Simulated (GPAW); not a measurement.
# ZrAs (P6/mmm) in GPAW: single point with PBE

Aim: the single point of ZrAs with PBE.

Everything below comes from runs of GPAW 26.7.0. Logs are shortened: lines on timing, memory, paths and dates and some standing lists are left out, and cuts for length are marked. The log counts tension as positive stress, the text compression.

## 1. Starting point

The structure is hexagonal, space group P6/mmm (No. 191). The conventional cell has a = 3.104 Å, b = 3.104 Å, c = 5.401 Å, α = 90.00°, β = 90.00°, γ = 120.00°. Zr (site symmetry 6/mmm) has 2 As at 2.70 Å and 6 Zr at 3.10 Å as nearest neighbours. As (site symmetry 6/mmm) is surrounded by 2 Zr at 2.70 Å and 6 As at 3.10 Å.

The cell was built by a generator and needn't be a form met in nature.

## 2. Single point, PBE

Contents of run.py:

```python
from ase.io import read
from gpaw import PW
from gpaw.dft import DFT

atoms = read('ZrAs.cif')

dft = DFT(atoms,
          mode=PW(600),
          xc='PBE',
          kpts={'size': (10, 10, 5), 'gamma': True},
          occupations={'name': 'fermi-dirac', 'width': 0.05},
          nbands=19,
          convergence={'density': 1e-05, 'energy': 1e-05},
          maxiter=150,
          txt='gpaw.txt')
print(f'Energy: {dft.calculate_energy():.6f} eV')
print('Forces (eV/A):')
print(dft.calculate_forces().round(4))
print('Stress (eV/A^3):', dft.calculate_stress().round(6))
dft.write_gpw_file('gs.gpw')
```

Contents of ZrAs.cif:

```cif
data_ZrAs
_cell_length_a 3.10380015
_cell_length_b 3.10380015
_cell_length_c 5.40108000
_cell_angle_alpha 90.00000000
_cell_angle_beta 90.00000000
_cell_angle_gamma 120.00000000
_space_group_name_H-M_alt 'P1'
_space_group_name_Hall 'P 1'
_space_group_IT_number 1
loop_
_space_group_symop_operation_xyz
'x,y,z'
loop_
_atom_site_label
_atom_site_type_symbol
_atom_site_symmetry_multiplicity
_atom_site_Wyckoff_symbol
_atom_site_fract_x
_atom_site_fract_y
_atom_site_fract_z
_atom_site_occupancy
Zr1 Zr 1 a 0.0000000000 0.0000000000 0.0000000000 1
As1 As 1 a 0.0000000000 0.0000000000 0.5000000000 1
```

Potentials or basis: GPAW PAW data sets (gpaw-data 1.2.1), pw.

Run with:

```sh
OMP_NUM_THREADS=1 python run.py
```

gpaw.txt:

```text
Diagonalizing LCAO Hamiltonian
Converting LCAO to pw mode

       As

       Zr

Atoms  # Å, Bohr magnetons
|   | symbol |        x |        y |        z |    initial magnetic moments |
|---|--------|----------|----------|----------|-----------------------------|
| 0 |     Zr | 0.000000 | 0.000000 | 0.000000 | ( 0.0000,  0.0000,  0.0000) |
| 1 |     As | 0.000000 | 0.000000 | 2.700540 | ( 0.0000,  0.0000,  0.0000) |

Unit cell  # Å
| periodic |         x |        y |        z |  lengths |     angles |
|----------|-----------|----------|----------|----------|------------|
|      yes |  3.103800 | 0.000000 | 0.000000 | 3.103800 |  90.000000 |
|      yes | -1.551900 | 2.687970 | 0.000000 | 3.103800 |  90.000000 |
|      yes |  0.000000 | 0.000000 | 5.401080 | 5.401080 | 120.000000 |

Number of symmetries: 24
Symmetry operations  # r_c * U_cc + t_c -> r_c
|    | kind |            matrix            |
|----|------|------------------------------|
|  0 |  σ   |  1, 1, 0,  0,-1, 0,  0, 0, 1 |
|  1 |  C2  |  1, 1, 0,  0,-1, 0,  0, 0,-1 |
|  2 |  C6  |  1, 1, 0, -1, 0, 0,  0, 0, 1 |
|  3 |  S6  |  1, 1, 0, -1, 0, 0,  0, 0,-1 |
|  4 |  E   |  1, 0, 0,  0, 1, 0,  0, 0, 1 |
|  5 |  σ   |  1, 0, 0,  0, 1, 0,  0, 0,-1 |
|  6 |  σ   |  1, 0, 0, -1,-1, 0,  0, 0, 1 |
|  7 |  C2  |  1, 0, 0, -1,-1, 0,  0, 0,-1 |
|  8 |  σ   |  0, 1, 0,  1, 0, 0,  0, 0, 1 |
|  9 |  C2  |  0, 1, 0,  1, 0, 0,  0, 0,-1 |
| 10 |  C3  |  0, 1, 0, -1,-1, 0,  0, 0, 1 |
| 11 |  S3  |  0, 1, 0, -1,-1, 0,  0, 0,-1 |
| 12 |  C6  |  0,-1, 0,  1, 1, 0,  0, 0, 1 |
| 13 |  S6  |  0,-1, 0,  1, 1, 0,  0, 0,-1 |
| 14 |  σ   |  0,-1, 0, -1, 0, 0,  0, 0, 1 |
| 15 |  C2  |  0,-1, 0, -1, 0, 0,  0, 0,-1 |
| 16 |  σ   | -1, 0, 0,  1, 1, 0,  0, 0, 1 |
| 17 |  C2  | -1, 0, 0,  1, 1, 0,  0, 0,-1 |
| 18 |  C2  | -1, 0, 0,  0,-1, 0,  0, 0, 1 |
| 19 |  i   | -1, 0, 0,  0,-1, 0,  0, 0,-1 |
| 20 |  C3  | -1,-1, 0,  1, 0, 0,  0, 0, 1 |
| 21 |  S3  | -1,-1, 0,  1, 0, 0,  0, 0,-1 |
| 22 |  σ   | -1,-1, 0,  0, 1, 0,  0, 0, 1 |
| 23 |  C2  | -1,-1, 0,  0, 1, 0,  0, 0,-1 |

BZ-sampling:
  Number of BZ points: 500
  Number of IBZ points: 42

  Monkhorst-Pack size: [10, 10, 5]
  Monkhorst-Pack shift: [0.05, 0.05, 0.0]

K-points  # in reciprocal-cell coordinates
|     |                                coordinates |     weight |
|-----|--------------------------------------------|------------|
|   0 | (  0.00000000,   0.00000000,   0.00000000) | 0.00200000 |
|   1 | (  0.00000000,   0.00000000,   0.20000000) | 0.00400000 |
|   2 | (  0.00000000,   0.00000000,   0.40000000) | 0.00400000 |
|   3 | (  0.10000000,   0.00000000,   0.00000000) | 0.01200000 |
|   4 | (  0.10000000,   0.00000000,   0.20000000) | 0.02400000 |
|   5 | (  0.10000000,   0.00000000,   0.40000000) | 0.02400000 |
|   6 | (  0.20000000,  -0.10000000,   0.00000000) | 0.01200000 |
|   7 | (  0.20000000,  -0.10000000,   0.20000000) | 0.02400000 |
|   8 | (  0.20000000,  -0.10000000,   0.40000000) | 0.02400000 |
|   9 | (  0.20000000,   0.00000000,   0.00000000) | 0.01200000 |
| ... |                                            |            |
|  41 | (  0.50000000,   0.50000000,   0.40000000) | 0.01200000 |

Plane wave coefficients: 1521
Cutoff: 600.0 eV

Spin-components: 1 (collinear spins)
Bands:           19
Projectors:      11
Spin-degeneracy: 2
Datatype:        complex128

Parallelization:
  kpt:    1
  domain: 1
  band:   1

Density:
  Valence electrons: 17.0
  Components: 1
  Grid points: [18 18 32]
  Charge: 0.0  # |e|

Potential:
  Grid points: [18 18 32]

species:
  Zr:
    name:    Zirconium
    Z:       40.0
    valence: 12
    core:    28
    charge:  0.0  # [|e|]
    compensation charges:
      type: gauss
      rc: 0.40  # [Å]
      lmax: 2
    cutoffs:
      filter: 2.39  # [Å]
      core: 1.59  # [Å]
    projectors
    | kind |    occ | energy [eV] | rcut [Å] |
    |------|--------|-------------|----------|
    |   4s |  2.000 |     -54.478 |    1.323 |
    |   5s |  2.000 |      -4.438 |    1.323 |
    |   4p |  6.000 |     -32.467 |    1.334 |
    |   5p |  0.000 |      -1.470 |    1.334 |
    |   4d |  2.000 |      -3.600 |    1.244 |
    |    d |        |      23.611 |    1.244 |

    Using partial waves for Zr as LCAO basis

  As:
    name:    Arsenic
    Z:       33.0
    valence: 5
    core:    28
    charge:  0.0  # [|e|]
    compensation charges:
      type: gauss
      rc: 0.33  # [Å]
      lmax: 2
    cutoffs:
      filter: 1.87  # [Å]
      core: 2.96  # [Å]
    projectors
    | kind |    occ | energy [eV] | rcut [Å] |
    |------|--------|-------------|----------|
    |   4s |  2.000 |     -14.487 |    1.058 |
    |   4p |  3.000 |      -5.196 |    1.058 |
    |    s |        |      12.725 |    1.058 |
    |    p |        |      22.016 |    1.058 |
    |    d |        |       0.000 |    1.058 |

    Using partial waves for As as LCAO basis

Reference energy: -159396.544835  # eV

eigensolver:
  PPCG
  Converge bands: occupied
  niter=2

density mixing:
  MSR1-Mixer
  Pratt-step length: 0.05
  Maximum mixing coefficient: 0.75
  Old densities: 10
  SVD Regularization: 0.005
  Good broyden scale: 1.0
  Trust region scale: 1.0
  Backstep threshold: 4.0
  History deletion threshold: 6.0
  Fourier metric: weight=20.0, sigma=0.015

occupation numbers:
  Fermi-Dirac:
    width: 0.0500  # eV

poisson solver:
  ecut: 4800.0  # eV

xc functional:
  name: PBE with 2 nearest neighbor stencil

convergence criteria:
- Maximum integral of absolute [dens]ity change: 1e-05 electrons / valence electron
- Maximum [total energy] change in last 3 cyles: 1e-05 eV / valence electron
- Maximum integral of absolute [eigenst]ate change: 4e-08 eV^2 / valence electron
maximum number of iterations: 150

SCF iterations
|iter     | |      energy | eigst |  dens |
|---------|-|-------------|-------|-------|
|iter:   1| |  -12.051663 | +0.02 |       |
|iter:   2| |  -11.910055 | -2.18 | -1.13 |
|iter:   3| |  -11.717678 | -2.41 | -1.20 |
|iter:   4| |  -11.691316 | -2.42 | -1.49 |
|iter:   5| |  -11.692115 | -4.06 | -2.09 |
|iter:   6| |  -11.692106 | -4.72 | -2.50 |
|iter:   7| |  -11.692117c| -6.14 | -3.48 |
|iter:   8| |  -11.692113c| -7.30 | -4.10 |
|iter:   9| |  -11.692113c| -8.00c| -4.74 |
|iter:  10| |  -11.692113c| -8.28c| -5.26c|
SCF steps: 10
Energy contributions relative to reference atoms: (reference = -159396.544835)

Energy contributions:
  Kinetic:           9.523773
  Coulomb:          -9.627340
  Zero:              0.343191
  External:          0.000000
  Xc:              -11.923002
  Entropy:          -0.017472
  Spinorbit:         0.000000
  ----------------------------
  Free energy:     -11.700849
  Extrapolated:    -11.692113

Forces  # eV/Ang
|       x |        y |       z |
|---------|----------|---------|
| 0.00000 |  0.00000 | 0.00000 |  # Zr   0
| 0.00000 | -0.00000 | 0.00000 |  # As   1

Stress tensor  # eV/Ang^3
|         x |         y |        z |
|-----------|-----------|----------|
| -0.000421 | -0.000000 | 0.000000 |
|  0.000000 | -0.000421 | 0.000000 |
|  0.000000 |  0.000000 | 0.003495 |

Writing to gs.gpw (mode='')

  __  _  _
 | _ |_)|_||  |
 |__||  | ||/\| - 26.7.0

Input parameters:
  mode=PW(ecut=600.0),
  convergence={'density': 1e-05, 'energy': 1e-05},
  kpts=MonkhorstPack(size=(10, 10, 5), gamma=True),
  maxiter=150,
  nbands=19,
  occupations=Occupations(name='fermi-dirac', width=0.05),
  xc=XC(name='PBE')
# Writing to gs.gpw (mode='')
```

It took 18 s on 1 thread of Arm Neoverse V2, shared host; peak memory 0.17 GiB.

What came out:

| Property | Result |
| --- | --- |
| Free energy | -11.7008 eV |
| Pressure | -0.1 GPa |
| Band gap on the k mesh | none (metal or under the smearing width) |

Stress tensor (GPa, compression positive):
```
 0.07  0.00  0.00
 0.00  0.07  0.00
 0.00  0.00 -0.56
```

## 3. For comparison

An earlier run on the cell as given: functional PBE; potentials or basis GPAW PAW data sets (gpaw-data 1.2.1); cutoff 600 eV; basis pw; k mesh 10 × 10 × 5; occupations fermi-dirac, width 0.05 eV; no spin polarisation.

* Pressure: -0.1 GPa
* Band gap on the k mesh: none (metal or under the smearing width)
